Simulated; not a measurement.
**SiC2N4: the band gap up the ladder of functionals**

The task here is to estimate one member of a computed series from the others.

The runs shown are made with an electronic-structure code. PAW datasets, plane waves. Simulation only: spin-unpolarised, and no claim that this is the phase found in nature.

### The structure to begin with

The cell was relaxed beforehand with r2SCAN.

Space group P2_1/m (No. 11), monoclinic; conventional cell a = 6.779 Å, b = 2.579 Å, c = 6.865 Å, β = 119.1°, 7.49 Å³ an atom. Si has 4 N at 1.66–1.73 Å; C has 4 N at 1.45–1.52 Å; C has 4 N at 1.43–1.53 Å; N has 2 C at 1.45–1.47 Å and 1 Si at 1.73 Å; N has 2 C at 1.53 Å and 1 Si at 1.72 Å.

As a file:

```cif
data_structure
_symmetry_space_group_name_H-M 'P2_1/m'
_symmetry_Int_Tables_number 11
_cell_length_a 6.7791
_cell_length_b 2.5787
_cell_length_c 6.8654
_cell_angle_alpha 90.000
_cell_angle_beta 119.098
_cell_angle_gamma 90.000
_cell_volume 104.87
loop_
_atom_site_label
_atom_site_type_symbol
_atom_site_symmetry_multiplicity
_atom_site_Wyckoff_symbol
_atom_site_fract_x
_atom_site_fract_y
_atom_site_fract_z
_atom_site_occupancy
Si1 Si 2 e 0.39399 0.25000 0.17012 1
C1 C 2 e 0.16590 0.75000 0.75522 1
C2 C 2 e 0.21123 0.75000 0.41713 1
N1 N 2 e 0.68383 0.25000 0.33906 1
N2 N 2 e 0.28100 0.25000 0.34636 1
N3 N 2 e 0.30291 0.75000 0.99532 1
N4 N 2 e 0.97089 0.75000 0.31199 1
```

The first run:

input.yaml reads:

```yaml
crystal:
  lattice:
    - [6.779071564, 0.0, 0.0291297872]
    - [0.0, 2.5787293726, 0.0]
    - [-3.3644527219, 0.0, 5.984447577]
  atoms:
    - { symbol: Si, position: [0.3939867272, 0.25, 0.1701158494] }
    - { symbol: C, position: [0.1659007608, 0.75, 0.7552195445] }
    - { symbol: C, position: [0.2112302117, 0.75, 0.4171336744] }
    - { symbol: C, position: [0.7887697883, 0.25, 0.5828663256] }
    - { symbol: C, position: [0.8340992392, 0.25, 0.2447804555] }
    - { symbol: Si, position: [0.6060132728, 0.75, 0.8298841506] }
    - { symbol: "N", position: [0.6838255604, 0.25, 0.3390594037] }
    - { symbol: "N", position: [0.3161744396, 0.75, 0.6609405963] }
    - { symbol: "N", position: [0.2810016815, 0.25, 0.3463637431] }
    - { symbol: "N", position: [0.3029052914, 0.75, -0.0046843663] }
    - { symbol: "N", position: [0.970894195, 0.75, 0.311993857] }
    - { symbol: "N", position: [0.029105805, 0.25, 0.688006143] }
    - { symbol: "N", position: [0.7189983185, 0.75, 0.6536362569] }
    - { symbol: "N", position: [0.6970947086, 0.25, 1.0046843663] }
kpoints:
  mp_grid: { grid: [4, 10, 4] }
  band_path:
    path:
      - [0.0, 0.0, 0.0]
      - [-6.181822706043e-35, 0.5, 2.903179169844e-18]
      - [-1.419208841231e-19, 0.5, 0.5]
      - [1.341689319761e-19, -3.167053118412e-35, 0.5]
      - [0.0, 0.0, 0.0]
      - [-0.5, -8.491818236081e-20, 0.5]
      - [-0.5, 0.5, 0.5]
      - [-6.181822706043e-35, 0.5, 2.903179169844e-18]
      - [-0.5, 0.5, -4.910506220908e-17]
      - [-0.5, -8.491818236081e-20, -4.910506220908e-17]
      - [0.0, 0.0, 0.0]
    npoints: 10
hamiltonian:
  xc: pbe
scf:
  occupations: { method: fermi_dirac, width: 0.02 }
  n_extra_bands: 7
output:
  forces: true
  stress: true
  eigenvalues: true
```

Among the steps run: PBE bands along the symmetry lines; r2SCAN at the same geometry; HSE06 at the same geometry; PBE0.

One table of the session follows, with a row left open; its other results are not shown here.

```
 level  gap (eV)
   PBE      2.51
r2SCAN         ?
 HSE06      3.95
  PBE0      4.72
```

**Question.** Estimate the row for r2SCAN.

The run gave: gap (eV): 2.98. In the column «gap (eV)» it lies between PBE (2.51) and HSE06 (3.95).

Meshes: PBE 4×10×4, r2SCAN 4×10×4, HSE06 4×6×4, PBE0 4×6×4

Against HSE06, PBE is short by 1.44 eV, at 64 % of it, and r2SCAN 75 %. PBE0 lies 0.77 eV above HSE06, which differs from it by screening the long-range exchange.

To keep in mind: Warnings in the runs' records: stress scf threshold loose, stress exchange threshold loose.

Wall times with 14 atoms in the input: PBE band structure, 5.5 s; r2SCAN single point, 6 s; HSE06 single point, 87 s; PBE0 single point, 1.9 min. They ran on one NVIDIA H100 GPU, with 2 threads of AMD EPYC 7R13 (Zen 3). Each time covers all that its run computed. The hosts were shared, and the program was a development build.
